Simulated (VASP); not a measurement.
# CdTe: gap at finite temperature by random displaced supercells

CdTe, F-43m (no. 216), 2 atoms in the cell. LDA, Monte Carlo sampling of harmonic displacements in a supercell; PAW potentials Te, Cd (LDA set).

Variation: 12 random structures at 300.0 K, classical statistics; Supercell: 3 × 3 × 3; Temperature of the samples (K): 300.

## Input

INCAR.step1:
```
SYSTEM = CdTe
PREC = Accurate
ENCUT = 320
EDIFF = 1E-8
LREAL = .FALSE.
LASPH = .TRUE.
LWAVE = .FALSE.
LCHARG = .FALSE.
ALGO = Normal
NELM = 100
ISMEAR = 0
SIGMA = 0.01
EFERMI = MIDGAP
GGA = CA
IBRION = 2
ISIF = 3
NSW = 60
EDIFFG = -0.001
```

INCAR.step2:
```
SYSTEM = CdTe
PREC = Accurate
ENCUT = 320
EDIFF = 1E-7
LREAL = .FALSE.
LASPH = .TRUE.
LWAVE = .FALSE.
LCHARG = .FALSE.
ALGO = Normal
NELM = 100
ISMEAR = 0
SIGMA = 0.01
EFERMI = MIDGAP
GGA = CA
IBRION = 6
NFREE = 2
POTIM = 0.015
NSW = 1
PHON_LMC = .TRUE.
PHON_NSTRUCT = 12
TEBEG = 300.0
PHON_LBOSE = .FALSE.
KPAR = 2
```

INCAR.step3:
```
SYSTEM = CdTe
PREC = Normal
ENCUT = 320
EDIFF = 1E-6
LREAL = Auto
LASPH = .TRUE.
LWAVE = .FALSE.
LCHARG = .FALSE.
ALGO = Normal
NELM = 100
ISMEAR = 0
SIGMA = 0.01
EFERMI = MIDGAP
GGA = CA
NCORE = 2
NBANDS = 267
```

KPOINTS.step1:
```
k-points
0
Gamma
  8 8 8
```

KPOINTS.step2:
```
Automatic mesh
0
Gamma
  2 2 2
  0 0 0
```

POSCAR.step1:
```
CdTe
1.0
    0.0000000000      3.2050000000      3.2050000000
    3.2050000000      0.0000000000      3.2050000000
    3.2050000000      3.2050000000      0.0000000000
Te Cd
1 1
Direct
    0.7500000000      0.7500000000      0.7500000000
    0.0000000000      0.0000000000      0.0000000000
```

POSCAR.step2:
```
Te Cd
 1.0000000000000000
     0.0000000000000000    9.6262104153749846    9.6262104153749846
     9.6262104153749846    0.0000000000000000    9.6262104153749846
     9.6262104153749846    9.6262104153749846    0.0000000000000000
 Te  Cd
  27  27
Direct
  0.2500000000000000  0.2500000000000000  0.2500000000000000
  0.2500000000000000  0.2500000000000000  0.5833333333333333
  0.2500000000000000  0.2500000000000000  0.9166666666666665
  0.2500000000000000  0.5833333333333333  0.2500000000000000
  0.2499999999999998  0.5833333333333330  0.5833333333333335
  0.2500000000000000  0.5833333333333335  0.9166666666666665
  0.2500000000000000  0.9166666666666665  0.2500000000000000
  0.2500000000000001  0.9166666666666669  0.5833333333333331
  0.2500000000000000  0.9166666666666665  0.9166666666666665
  0.5833333333333333  0.2500000000000000  0.2500000000000000
  0.5833333333333330  0.2499999999999998  0.5833333333333335
  0.5833333333333335  0.2500000000000000  0.9166666666666665
  0.5833333333333333  0.5833333333333333  0.2500000000000000
  0.5833333333333333  0.5833333333333333  0.5833333333333333
  0.5833333333333333  0.5833333333333333  0.9166666666666667
  0.5833333333333331  0.9166666666666665  0.2500000000000001
  0.5833333333333333  0.9166666666666667  0.5833333333333333
  0.5833333333333335  0.9166666666666665  0.9166666666666665
  0.9166666666666665  0.2500000000000000  0.2500000000000000
  0.9166666666666669  0.2500000000000001  0.5833333333333331
  0.9166666666666665  0.2500000000000000  0.9166666666666665
  0.9166666666666665  0.5833333333333331  0.2500000000000001
  0.9166666666666667  0.5833333333333333  0.5833333333333333
  0.9166666666666665  0.5833333333333335  0.9166666666666665
  0.9166666666666665  0.9166666666666665  0.2500000000000000
  0.9166666666666665  0.9166666666666665  0.5833333333333335
  0.9166666666666665  0.9166666666666665  0.9166666666666665
  0.0000000000000000  0.0000000000000000 -0.0000000000000000
  0.0000000000000000  0.0000000000000000  0.3333333333333333
  0.0000000000000000  0.0000000000000000  0.6666666666666666
  0.0000000000000000  0.3333333333333333 -0.0000000000000000
 -0.0000000000000000  0.3333333333333333  0.3333333333333334
  0.0000000000000001  0.3333333333333334  0.6666666666666665
  0.0000000000000000  0.6666666666666666 -0.0000000000000000
  0.0000000000000000  0.6666666666666667  0.3333333333333333
 -0.0000000000000001  0.6666666666666665  0.6666666666666667
  0.3333333333333333  0.0000000000000000 -0.0000000000000000
  0.3333333333333333 -0.0000000000000000  0.3333333333333334
  0.3333333333333334  0.0000000000000001  0.6666666666666665
  0.3333333333333333  0.3333333333333333 -0.0000000000000000
  0.3333333333333333  0.3333333333333333  0.3333333333333333
  0.3333333333333333  0.3333333333333333  0.6666666666666667
  0.3333333333333333  0.6666666666666666 -0.0000000000000000
  0.3333333333333335  0.6666666666666669  0.3333333333333331
  0.3333333333333335  0.6666666666666669  0.6666666666666664
  0.6666666666666666  0.0000000000000000 -0.0000000000000000
  0.6666666666666667  0.0000000000000000  0.3333333333333333
  0.6666666666666665 -0.0000000000000001  0.6666666666666667
  0.6666666666666666  0.3333333333333333 -0.0000000000000000
  0.6666666666666669  0.3333333333333335  0.3333333333333331
  0.6666666666666669  0.3333333333333335  0.6666666666666664
  0.6666666666666666  0.6666666666666666 -0.0000000000000000
  0.6666666666666666  0.6666666666666666  0.3333333333333334
  0.6666666666666666  0.6666666666666666  0.6666666666666666
```

Commands (each step's output is kept before the next begins; the step before writes the POSCAR.T files):
```
cat potpaw_LDA.64/Te/POTCAR potpaw_LDA.64/Cd/POTCAR > POTCAR
cp INCAR.step1 INCAR
cp KPOINTS.step1 KPOINTS
cp POSCAR.step1 POSCAR
mpirun -np 8 vasp_std > vasp.out
cp CONTCAR POSCAR
cp INCAR.step2 INCAR
cp KPOINTS.step2 KPOINTS
cp POSCAR.step2 POSCAR
mpirun -np 8 vasp_std > vasp.out
cp INCAR.step3 INCAR
mpirun -np 8 vasp_std > vasp.out
cp POSCAR.T=300.10 POSCAR
mpirun -np 8 vasp_std > vasp.out
cp POSCAR.T=300.1 POSCAR
mpirun -np 8 vasp_std > vasp.out
cp POSCAR.T=300.11 POSCAR
mpirun -np 8 vasp_std > vasp.out
cp POSCAR.T=300.12 POSCAR
mpirun -np 8 vasp_std > vasp.out
cp POSCAR.T=300.2 POSCAR
mpirun -np 8 vasp_std > vasp.out
cp POSCAR.T=300.3 POSCAR
mpirun -np 8 vasp_std > vasp.out
cp POSCAR.T=300.4 POSCAR
mpirun -np 8 vasp_std > vasp.out
cp POSCAR.T=300.5 POSCAR
mpirun -np 8 vasp_std > vasp.out
cp POSCAR.T=300.6 POSCAR
mpirun -np 8 vasp_std > vasp.out
cp POSCAR.T=300.7 POSCAR
mpirun -np 8 vasp_std > vasp.out
cp POSCAR.T=300.8 POSCAR
mpirun -np 8 vasp_std > vasp.out
cp POSCAR.T=300.9 POSCAR
mpirun -np 8 vasp_std > vasp.out
```

## Result

- Mean change of the gap (meV): -28
- Standard error (meV): 2

Gap at the supercell's Gamma point:

| sample | averaged edges (eV) | extreme levels (eV) | change (meV) |
|---|---|---|---|
| 1 | 0.594 | 0.571 | -42.1 |
| 2 | 0.614 | 0.577 | -21.6 |
| 3 | 0.609 | 0.580 | -26.6 |
| 4 | 0.611 | 0.589 | -24.4 |
| 5 | 0.604 | 0.583 | -31.9 |
| 6 | 0.604 | 0.593 | -31.2 |
| 7 | 0.613 | 0.600 | -22.4 |
| 8 | 0.611 | 0.576 | -24.9 |
| 9 | 0.603 | 0.564 | -32.2 |
| 10 | 0.607 | 0.595 | -28.8 |
| 11 | 0.601 | 0.578 | -34.3 |
| 12 | 0.620 | 0.588 | -15.4 |

Limits: The shift is that of supercells of 54 atoms and isn't converged in their size; A dozen random samples leave the standard error given; the gap is that between states which the supercell folds onto Gamma, and can miss the true band edges; runs without spin-orbit coupling miss its shifts and splittings of the bands, which are large with heavy elements; in this polar crystal the coupling to long waves, often the larger part of the shift, is missing.

VASP 6.6.1 took 3513 s on 8 cores (Intel Xeon 6975P-C (Granite Rapids)), a shared host.
